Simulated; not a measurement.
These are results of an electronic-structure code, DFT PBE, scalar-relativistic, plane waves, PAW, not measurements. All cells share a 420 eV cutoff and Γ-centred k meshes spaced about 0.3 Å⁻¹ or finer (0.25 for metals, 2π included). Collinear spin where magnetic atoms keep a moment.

All energies are static (0 K, no zero-point motion).

Two forms of WCl₅ were relaxed alike.

A. (ferromagnetic moments up to 0.5 μB)

```xyz
12
Lattice="7.9071 0.0000 0.0000 -3.9536 6.8478 0.0000 0.0000 0.0000 8.5104" Properties=species:S:1:pos:R:3 pbc="T T T"
W     0.0000    4.5652    2.1276
W     3.9536    2.2826    6.3828
Cl    1.9420    5.6864    2.1276
Cl   -1.9420    5.6864    2.1276
Cl    0.0000    2.3227    2.1276
Cl    0.0000    4.5652    4.4487
Cl    0.0000    4.5652    8.3168
Cl    3.9536    4.5251    6.3828
Cl    5.8956    1.1614    6.3828
Cl    2.0115    1.1614    6.3828
Cl    3.9536    2.2826    4.0616
Cl    3.9536    2.2826    0.1936
```

B. (no moments)

```xyz
12
Lattice="7.1444 0.0000 0.0000 -2.9181 7.4435 0.0000 -0.7729 -2.9267 7.6134" Properties=species:S:1:pos:R:3 pbc="T T T"
W     3.4990    3.6921    6.2364
W    -0.0455    0.8248    1.3770
Cl    4.4384    4.0187    4.1591
Cl    2.6564    1.6753    5.5026
Cl   -1.7453    2.6718    6.9824
Cl    1.5965    4.7711    5.5954
Cl    3.1940    6.0895    0.7781
Cl   -0.9850    0.4981    3.4543
Cl    0.7971    2.8415    2.1108
Cl    5.1988    1.8450    0.6311
Cl    1.8570   -0.2543    2.0181
Cl    0.2594   -1.5727    6.8353
```

Question: Which form is favoured at zero pressure, and by what margin per atom?

Answer: B is lower, by 33 meV/atom. A has space group P6_3/mmc (No. 194), 38.4 Å³/atom and no gap on its mesh; B has space group P-1 (No. 2), 33.7 Å³/atom and a gap of 0.44 eV. Counting Cl atoms around W (those within 1.25 times the shortest such distance or 1.15 times the sum of covalent radii), A has W 5 and B has W 6. Their magnetic states differ too. Both come from trial cells of a structure search.

Weakly bound directions are ill-defined at this level, which has no dispersion term (P6_3/mmc, P-1), and this can change margins and order among such cells. These runs have no spin–orbit coupling, which can matter for W. Kohn–Sham gaps at this level usually fall short of measured ones. Another magnetic order may lie lower. With atoms moved at random, B came back. A had no clear such test and can be a saddle point.

Time and hardware: of two of the runs behind this (PBE cell relaxation; inputs of 12 atoms), the shorter needed 7.1 min of wall time and the longer 11 min, on 1 to 4 threads of Intel Xeon at 2.7 GHz. Launch command of the longer: `dft run input.yaml --threads 1 --pin off --max-ram 2560MiB --backend cpu --events-out ev --progress --plain --runs-dir out`. The hosts were shared with other jobs. The program was a development build.
